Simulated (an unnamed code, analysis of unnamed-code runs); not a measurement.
**MgH2(010): segregation of V_Mg**

How does the energy of V_Mg change with depth under the (010) face of MgH2? Model: a cell of 96 host atoms with 1 Mg taken out, a symmetric slab with vacuum.

Method: plane-wave PAW DFT, PBEsol and HSE06; a slab with vacuum, neutral defects, in the unnamed code.

## 1. The starting structure

The cell holds 95 atoms: 31 Mg and 64 H. Its edges and angles: a = 8.958 Å, b = 10.785 Å, c = 22.000 Å, α = 90.0°, β = 90.0°, γ = 90.0°. It derives from MgH2 (space group Pbcn), repeated 2×2×1. Vacuum lies along c. Nearest the centre at fractional (0.523, 0.339, 0.666): H67 at 1.84 Å, H69 at 1.87 Å, H65 at 1.90 Å, H16 at 1.99 Å, H22 at 2.09 Å, H95 at 3.05 Å, Mg7 at 3.06 Å, H64 at 3.21 Å.

The cell's shortest repeat is 9.0 Å.

## 2. The clean slab

The slab is cut stoichiometric, symmetric and without a dipole, at the in-plane lattice of the database's bulk structure, and all its atoms relax. Miller indices refer to pymatgen's conventional standard cell, whose axes can be ordered otherwise than in the space-group symbol.

The input, slab/input.yaml:

```yaml
crystal:
  lattice:
    - [4.479072, 0.0, 0.0]
    - [0.0, 5.392622, 0.0]
    - [0.0, 0.0, 22.0]
  atoms:
    - { symbol: Mg, position: [0.5, 0.8315276, 0.3331078] }
    - { symbol: Mg, position: [1.0, 0.6684724, 0.4443693] }
    - { symbol: Mg, position: [0.5, 0.1684724, 0.4443693] }
    - { symbol: Mg, position: [1.0, 0.3315276, 0.3331078] }
    - { symbol: Mg, position: [0.5, 0.8315276, 0.5556307] }
    - { symbol: Mg, position: [1.0, 0.6684724, 0.6668922] }
    - { symbol: Mg, position: [0.5, 0.1684724, 0.6668922] }
    - { symbol: Mg, position: [1.0, 0.3315276, 0.5556307] }
    - { symbol: H, position: [0.7276925, 0.8910687, 0.4065821] }
    - { symbol: H, position: [0.2276925, 0.6089313, 0.370895] }
    - { symbol: H, position: [0.7723075, 0.6089313, 0.2953207] }
    - { symbol: H, position: [0.2723075, 0.8910687, 0.4821564] }
    - { symbol: H, position: [0.7276925, 0.1089313, 0.2953207] }
    - { symbol: H, position: [0.2276925, 0.3910687, 0.4821564] }
    - { symbol: H, position: [0.7723075, 0.3910687, 0.4065821] }
    - { symbol: H, position: [0.2723075, 0.1089313, 0.370895] }
    - { symbol: H, position: [0.7276925, 0.8910687, 0.629105] }
    - { symbol: H, position: [0.2276925, 0.6089313, 0.5934179] }
    - { symbol: H, position: [0.7723075, 0.6089313, 0.5178436] }
    - { symbol: H, position: [0.2723075, 0.8910687, 0.7046793] }
    - { symbol: H, position: [0.7276925, 0.1089313, 0.5178436] }
    - { symbol: H, position: [0.2276925, 0.3910687, 0.7046793] }
    - { symbol: H, position: [0.7723075, 0.3910687, 0.629105] }
    - { symbol: H, position: [0.2723075, 0.1089313, 0.5934179] }
basis:
  ecutwfc: 420
  xc_grid: 2
hamiltonian:
  xc: pbesol
  pseudopotentials: { kind: paw, paw: { folder: soft_1 }, xc_functional: pbe }
kpoints:
  mp_grid: { grid: [4, 4, 1] }
scf:
  occupations: { method: fermi_dirac, width: 0.01 }
  max_iter: 100
relax:
  f_tol: 0.01
  max_steps: 100
  random_displacement: { amplitude: 0.03, seed: 8489 }
output:
  forces: true
  eigenvalues: true
```

Run with:

```bash
> dft run input.yaml --threads 32 --pin off --max-ram 84787MiB --backend cuda --events-out ev --progress --plain --runs-dir out --max-vram 78GiB
```

Numbers of over 12 decimals in the logs are rounded to 6 here.

The program printed:

```text
[...]
Engine: dft, aarch64-unknown-linux-gnu
[...]
Pseudopotential: Mg, paw, valence charge 10, recommended cutoff 420 eV (normal), soft_1/Mg.paw
Pseudopotential: H, paw, valence charge 1, recommended cutoff 420 eV (normal), soft_1/H.paw
Functional definition: PBEsol
[...]
Crystal: 24 atoms, lattice volume = 531.387 Å³
Basis set: ecut = 420 eV, 10413 PW (Γ), exchange–correlation on 60×80×300 points (8 copies of the dense FFT grid, shifted against one another)
Bands: 72, of which v1, the nominal top of the filled ones, is band 48 counted from 1 (47 counted from 0)
[...]
k-points: 10 of 16 (time reversal used)
[...]
Functional: x = pbesol(κ = 0.804, μ = 0.123457), c = pbesol(β = 0.046)
[...]
relax step   1: F+E_penalty+E_count = -15548.53864105 eV  Δ(F+E_penalty+E_count) = +0.000e0 eV  max|allowed force component| = 1.060e0 eV/Å  Δτ_max = 0.0000 Å  (9 SCF iters, dr2 threshold 2.50e-6 eV,  [...]
[...]
preconditioner: auto → Resta (q_TF=auto, 2.051 Å⁻¹)  ε∞=2.0  [insulator: Δε(μ)=2.631 eV  Ē_g=8.938 eV  σ=0.010 eV  W_gap=1.00  n_scr=86 (ndim 8)  ℏωp=9.1 eV  f_vac=0.508  D(μ)=0.00/eV (n_scr^D=0)  ε∞_ [...]
[...]
SCF iter   6: F=-15549.026428 eV  HF=-15549.026428 eV  |F-HF|=2.11e-7  |Δ(HF+E_count)|=   8.55e-6  Δρ=5.32e-6  dr2=2.52e-7  ethr=7.42e-9  ⟨swp⟩=15.1  Hψ=3674  notcnv=0
[...]
SCF iter   1: F=—  HF=-15549.177224 eV  |F-HF|=—  |Δ(HF+E_count)|=         —  Δρ=7.54e-3  dr2=2.31e-1  ethr=1.73e-3  ⟨swp⟩=3.7  Hψ=1496  notcnv=0  defer=177
[...]
SCF 7 converged in 5 iterations: F = -15549.144260 eV  dr2 = 8.61e-9
relax step   7: F+E_penalty+E_count = -15549.14425975 eV  Δ(F+E_penalty+E_count) = -1.377e-4 eV  max|allowed force component| = 2.312e-3 eV/Å  Δτ_max = 0.0160 Å  (5 SCF iters, accepted)
SCF converged after 5 iterations
[...]
--- Relaxed structure (7 steps of the walk, 6 accepted, 0 SCFs on fresh bases) ---
[...]
```

Run time: 4.3 s. Hardware: 1 × NVIDIA GB200 with 32 threads of Arm Neoverse V2, shared host; peak memory 1.2 GiB.

Step by step:

```tsv
step	energy less that of the first step (eV)	largest force component (eV/Å)
1	0.0000	1.0601
2	-0.4878	0.2261
3	-0.5765	0.0566
4	-0.6031	0.0193
5	-0.5928	0.1586
6	-0.6055	0.0039
7	-0.6056	0.0023
```

Relaxation step 5 was tried and not accepted.

The atoms that moved most (Å, from the sites as typed, ahead of the random displacement, the mean shift of all atoms taken out):

```tsv
atom	dx	dy	dz	length
H20	-0.285	0.298	0.033	0.414
H13	0.285	-0.298	-0.033	0.413
H22	0.284	0.298	0.032	0.413
H11	-0.284	-0.298	-0.033	0.413
Mg1	0.212	-0.048	0.010	0.218
Mg6	0.212	0.048	-0.011	0.218
Mg7	-0.212	0.048	-0.011	0.218
Mg4	-0.212	-0.048	0.011	0.217
```

Final coordinates:

```
Mg H
1.0
     4.47907    0.00000    0.00000
     0.00000    5.39262    0.00000
     0.00000    0.00000   22.00000
Mg H
8 16
Cartesian
  2.4513 4.4389 7.3377
  4.5234 3.5901 9.7669
  2.1944 0.8938 9.7669
  4.2670 1.7426 7.3380
  2.2841 4.5048 12.2307
  4.6907 3.6563 14.6599
  2.0273 0.9598 14.6600
  4.4342 1.8086 12.2311
  3.2719 4.7979 9.0168
  0.9191 3.3583 8.0181
  3.1749 2.9887 6.4634
  1.2149 4.8152 10.6142
  3.5437 0.2923 6.4634
  1.0240 2.1191 10.6142
  3.4458 2.1016 9.0169
  1.3194 0.6611 8.0184
  3.1589 4.7375 13.9795
  1.0329 3.2970 12.9811
  3.4544 3.2794 11.3836
  0.9347 5.1066 15.5345
  3.2633 0.5838 11.3838
  1.3039 2.4102 15.5343
  3.5593 2.0409 13.9797
  1.2066 0.6007 12.9809
```

With the common shift taken out, atoms move by up to 0.41 Å from the bulk-cut sites, and by up to 0.14 Å along the normal.

On a dense mesh the slab's energy differs by under 1 meV an atom, so the sampling is kept; the layers are compared at one sampling, where most of this error should cancel, which was not tested.

## 3. Does the supercell reconstruct?

The clean supercell is relaxed from displaced atoms, since a reconstruction that only the larger cell allows would otherwise be counted to the defect.

The input, pristine.relax/input.yaml:

```yaml
crystal:
  lattice:
    - [8.958144, 0.0, 0.0]
    - [0.0, 10.785244, 0.0]
    - [0.0, 0.0, 22.0]
  atoms:
    - { symbol: Mg, position: [0.27364048, 0.41157558, 0.33353123] }
    - { symbol: Mg, position: [0.5049429, 0.33287071, 0.44395179] }
    - { symbol: Mg, position: [0.24496259, 0.08286848, 0.44395223] }
    - { symbol: Mg, position: [0.47632614, 0.16157248, 0.33354507] }
[... 86 atom lines left out ...]
    - { symbol: H, position: [0.88561292, 0.80406033, 0.51743429] }
    - { symbol: H, position: [0.60434249, 0.97348476, 0.70611193] }
    - { symbol: H, position: [0.86428697, 0.55412674, 0.51744394] }
    - { symbol: H, position: [0.64555848, 0.72347389, 0.70610347] }
    - { symbol: H, position: [0.89733097, 0.68922992, 0.63544129] }
    - { symbol: H, position: [0.63469644, 0.55569945, 0.59004251] }
basis:
  ecutwfc: 420
  xc_grid: 2
hamiltonian:
  xc: pbesol
  pseudopotentials: { kind: paw, paw: { folder: soft_1 }, xc_functional: pbe }
kpoints:
  mp_grid: { grid: [2, 2, 1] }
scf:
  occupations: { method: fermi_dirac, width: 0.01 }
  max_iter: 100
output:
  forces: true
relax:
  f_tol: 0.015
  max_steps: 80
  random_displacement: { amplitude: 0.05, seed: 8498 }
```

The program printed:

```text
[...]
Crystal: 96 atoms, lattice volume = 2125.547 Å³
Basis set: ecut = 420 eV, 41501 PW (Γ), exchange–correlation on 120×150×300 points (8 copies of the dense FFT grid, shifted against one another)
Bands: 288, of which v1, the nominal top of the filled ones, is band 192 counted from 1 (191 counted from 0)
[...]
k-points: 4
[...]
SCF 1 converged in 7 iterations: F = -62195.990062 eV  dr2 = 2.69e-6
[...]
relax step   1: F+E_penalty+E_count = -62195.99006202 eV  Δ(F+E_penalty+E_count) = +0.000e0 eV  max|allowed force component| = 7.353e-1 eV/Å  Δτ_max = 0.0000 Å  (7 SCF iters, dr2 threshold 5.63e-6 eV, [...]
[...]
SCF 5 converged in 6 iterations: F = -62196.576978 eV  dr2 = 4.37e-9
relax step   5: F+E_penalty+E_count = -62196.57697790 eV  Δ(F+E_penalty+E_count) = -1.923e-3 eV  max|allowed force component| = 5.653e-3 eV/Å  Δτ_max = 0.0150 Å  (6 SCF iters, accepted)
SCF converged after 6 iterations
[...]
```

Elapsed: 4.1 s, on 1 × NVIDIA GB200 with 32 threads; peak memory 1.3 GiB; 17 s of CPU time.

Atoms end at most 0.01 Å from the small cell's positions, so the small cell's structure is at least a local minimum.

## 4. The defect, layer by layer

Each layer's defect is relaxed from random displacements, at more than one total moment, because the electrons or holes left behind may pair or not. Layer 1 is shown in full.

The input, layer1_M0.relax/input.yaml:

```yaml
crystal:
  lattice:
    - [8.958144, 0.0, 0.0]
    - [0.0, 10.785244, 0.0]
    - [0.0, 0.0, 22.0]
  atoms:
    - { symbol: Mg, position: [0.27343888, 0.41141247, 0.33353997] }
    - { symbol: Mg, position: [0.5048635, 0.3328994, 0.4439801] }
[... 2 atom lines left out ...]
    - { symbol: Mg, position: [0.2548652, 0.41774305, 0.55593506] }
    - { symbol: Mg, position: [0.22634959, 0.08916626, 0.66638382] }
    - { symbol: Mg, position: [0.4949996, 0.16779769, 0.55595079] }
[... 3 atom lines left out ...]
    - { symbol: H, position: [0.13561847, 0.44645727, 0.48240556] }
[... 4 atom lines left out ...]
    - { symbol: H, position: [0.35236708, 0.43920087, 0.63545513] }
    - { symbol: H, position: [0.11517598, 0.30585275, 0.59007147] }
    - { symbol: H, position: [0.38532965, 0.30397015, 0.51739643] }
    - { symbol: H, position: [0.1040921, 0.47374191, 0.7060639] }
    - { symbol: H, position: [0.36449787, 0.05404498, 0.51745141] }
    - { symbol: H, position: [0.14565404, 0.22376459, 0.70612861] }
    - { symbol: H, position: [0.39743873, 0.18919743, 0.63547938] }
    - { symbol: H, position: [0.13480404, 0.05582545, 0.59006077] }
[... 5 atom lines left out ...]
    - { symbol: Mg, position: [0.5233995, 0.83908299, 0.66636516] }
    - { symbol: Mg, position: [0.2263801, 0.5890678, 0.66634018] }
    - { symbol: Mg, position: [0.49489253, 0.6677624, 0.5559078] }
[... 8 atom lines left out ...]
    - { symbol: H, position: [0.35244566, 0.93919214, 0.63546208] }
[... 2 atom lines left out ...]
    - { symbol: H, position: [0.10439711, 0.97369102, 0.70613156] }
    - { symbol: H, position: [0.36448413, 0.55390876, 0.51738156] }
    - { symbol: H, position: [0.14605627, 0.72378725, 0.7060864] }
    - { symbol: H, position: [0.39736559, 0.68922726, 0.63536641] }
    - { symbol: H, position: [0.13471183, 0.55588198, 0.59001582] }
[... 4 atom lines left out ...]
    - { symbol: Mg, position: [0.7548968, 0.41777212, 0.55594449] }
    - { symbol: Mg, position: [1.0234552, 0.33911598, 0.66636354] }
    - { symbol: Mg, position: [0.72623195, 0.08914102, 0.66636309] }
    - { symbol: Mg, position: [0.99503643, 0.16768503, 0.55596198] }
[... 3 atom lines left out ...]
    - { symbol: H, position: [0.63560561, 0.44651182, 0.48242936] }
[... 1 atom line left out ...]
    - { symbol: H, position: [0.61441656, 0.19659686, 0.48247253] }
[... 2 atom lines left out ...]
    - { symbol: H, position: [0.85224617, 0.43915613, 0.63550028] }
    - { symbol: H, position: [0.61504359, 0.30595705, 0.59003743] }
    - { symbol: H, position: [0.88548217, 0.30401732, 0.51748457] }
    - { symbol: H, position: [0.60403312, 0.47377459, 0.70609548] }
    - { symbol: H, position: [0.86448789, 0.05399698, 0.51743907] }
    - { symbol: H, position: [0.64562736, 0.22375889, 0.70609861] }
    - { symbol: H, position: [0.8974383, 0.18917427, 0.63549142] }
    - { symbol: H, position: [0.63479769, 0.05593184, 0.5900203] }
[... 4 atom lines left out ...]
    - { symbol: Mg, position: [0.75501665, 0.91769623, 0.55599212] }
[... 1 atom line left out ...]
    - { symbol: Mg, position: [0.72615619, 0.58920756, 0.66634622] }
[... 9 atom lines left out ...]
    - { symbol: H, position: [0.85259341, 0.9392557, 0.63548787] }
    - { symbol: H, position: [0.61521355, 0.80584396, 0.5900655] }
[... 1 atom line left out ...]
    - { symbol: H, position: [0.6041802, 0.97369419, 0.70607621] }
    - { symbol: H, position: [0.86445639, 0.55397302, 0.51740605] }
    - { symbol: H, position: [0.645456, 0.72371013, 0.70612442] }
    - { symbol: H, position: [0.89741275, 0.68926657, 0.63549723] }
    - { symbol: H, position: [0.6346725, 0.55588471, 0.59001474] }
basis:
  ecutwfc: 420
  xc_grid: 2
hamiltonian:
  xc: pbesol
  pseudopotentials: { kind: paw, paw: { folder: soft_1 }, xc_functional: pbe }
kpoints:
  mp_grid: { grid: [2, 2, 1] }
scf:
  occupations: { method: fermi_dirac, width: 0.01 }
  max_iter: 100
output:
  forces: true
relax:
  f_tol: 0.03
  max_steps: 90
  random_displacement: { amplitude: 0.05, seed: 8490 }
```

The program printed:

```text
[... repeated set-up lines and file paths are left out, and long positions are rounded to six places ...]
[...]
Crystal: 95 atoms, lattice volume = 2125.547 Å³
Basis set: ecut = 420 eV, 41501 PW (Γ), exchange–correlation on 120×150×300 points (8 copies of the dense FFT grid, shifted against one another)
Bands: 282, of which v1, the nominal top of the filled ones, is band 187 counted from 1 (186 counted from 0)
[...]
k-points: 4
[...]
SCF 1 converged in 15 iterations: F = -60278.215622 eV  dr2 = 1.43e-5
[...]
relax step   1: F+E_penalty+E_count = -60278.21562185 eV  Δ(F+E_penalty+E_count) = +0.000e0 eV  max|allowed force component| = 6.364e-1 eV/Å  Δτ_max = 0.0000 Å  (15 SCF iters, dr2 threshold 2.25e-5 eV [...]
[...]
relax step   7: F+E_penalty+E_count = -60282.88553283 eV  Δ(F+E_penalty+E_count) = -1.240e0 eV  max|allowed force component| = 8.754e-1 eV/Å  Δτ_max = 0.1950 Å  (5 SCF iters, dr2 threshold 1.00e-4 eV, [...]
[...]
relax step  19: F+E_penalty+E_count = -60283.44979776 eV  Δ(F+E_penalty+E_count) = -2.344e-3 eV  max|allowed force component| = 2.083e-2 eV/Å  Δτ_max = 0.1467 Å  (6 SCF iters, accepted)
[...]
SCF 21 converged in 6 iterations: F = -60283.459617 eV  dr2 = 4.17e-8
[...]
```

It took 15 s on 1 × NVIDIA GB200 with 32 threads; peak memory 1.3 GiB; 68 s of CPU time.

Relaxation path:

```tsv
step	energy less that of the first step (eV)	largest force component (eV/Å)
1	0.0000	0.6364
2	-0.8534	0.5410
3	-1.1962	0.9406
4	-1.4206	1.3409
5	-2.1569	2.5181
6	-3.4296	3.7979
7	-4.6699	0.8754
8	-4.9506	0.7588
9	-5.0746	0.8538
10	-5.1511	0.1797
11	-5.1661	1.1525
12	-5.2029	0.4109
13	-5.2161	0.0799
14	-5.2237	0.2016
15	-5.2148	0.7769
16	-5.2302	0.0835
17	-5.2318	0.0101
18	-5.2318	0.0101
19	-5.2342	0.0208
20	-5.2384	0.0220
21	-5.2440	0.0233
```

Relaxation step 15 was tried and not accepted.

The atoms that moved most (Å, from the sites as typed, ahead of the random displacement, the mean shift of all atoms taken out):

```tsv
atom	dx	dy	dz	length
H67	0.124	-1.899	0.610	1.999
H69	-0.661	0.787	-0.036	1.028
H65	0.279	-0.453	0.188	0.565
Mg78	0.155	0.330	-0.350	0.505
Mg54	-0.015	0.092	-0.400	0.411
H71	-0.200	-0.297	-0.134	0.382
H89	0.204	-0.206	0.062	0.296
H91	0.097	0.224	-0.129	0.276
```

Neighbours of the ideal centre at the end:

```tsv
atom	distance (Å)
H69	1.048
H67	1.765
H65	2.019
H16	2.171
H22	2.225
H95	2.892
Mg7	2.993
Mg52	3.094
H64	3.109
```

Among the atoms that came to bonding distance: H67–H69 0.77 Å (from 2.72).

All relaxations:

```tsv
layer	depth (Å)	moment (μB)	outcome	structures computed	largest displacement from the input (Å)	time
1	0.87	0	converged	21	2.00	15 s
1	0.87	2	converged	16	1.41	23 s
2	3.30	0	converged	23	2.48	35 s
2	3.30	2	converged	37	2.79	51 s
```

The relaxation ends 55 meV an atom lower than the displaced start, with a largest force component of 0.023 eV/Å.

(Part 1 of 2 ends here.)

[Logs are printed without paths, hosts, clocks, repeated set-up lines and the standing remarks that a program may print on its own settings, such as how far it seeks lower states.]

[Hosts, paths, dates, database ids (printed as entryN), source tags and the programs' standing remarks are cut or masked in the printed files.]

[Maps of the electrostatic potential energy from the unnamed code leave out the sawtooth potential of an applied field or a dipole correction, so their vacuum need not be flat.]
